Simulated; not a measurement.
**Na$_{3}$P: from a first guess to the relaxed D03 type**

First guess:

```
CELL_PARAMETERS angstrom
0.00000 3.74792 3.74792
3.74792 0.00000 3.74792
3.74792 3.74792 0.00000
ATOMIC_POSITIONS crystal
P 0.00000 0.00000 0.00000
Na 0.50000 0.50000 0.50000
Na 0.25000 0.25000 0.25000
Na 0.75000 0.75000 0.75000
```

Method: DFT, PBE, PAW with the program's default frozen-core files, scalar-relativistic.

Cell and atoms relax within the symmetry of the start on a 9×9×9 k mesh with 0.08 eV Fermi–Dirac smearing.

The start is built from a prototype, known or not as a phase of this compound; the cutoff is 420 eV.

What is the pressure of the first guess?

-3.59 GPa.

What does it relax to?

a = 6.993 Å, b = 6.993 Å, c = 6.993 Å, α = 90.00°, β = 90.00°, γ = 90.00° (conventional cell), 21.38 Å³ per atom:
```xyz
4
Lattice="0.0000 3.4967 3.4967 3.4967 0.0000 3.4967 3.4967 3.4967 0.0000" Properties=species:S:1:pos:R:3 pbc="T T T"
P     0.0000    0.0000    0.0000
Na    3.4967    3.4967    3.4967
Na    1.7484    1.7484    1.7484
Na    5.2451    5.2451    5.2451
```

How much energy does the relaxation release?

66 meV/atom.

The run behind this (4 atoms in its input) took 14 s on one thread (processor not recorded). Command: `dft run input.yaml --threads 1 --pin off --max-ram 3072MiB --backend cpu --events-out ev --progress --plain --runs-dir out`. The program was a development build.
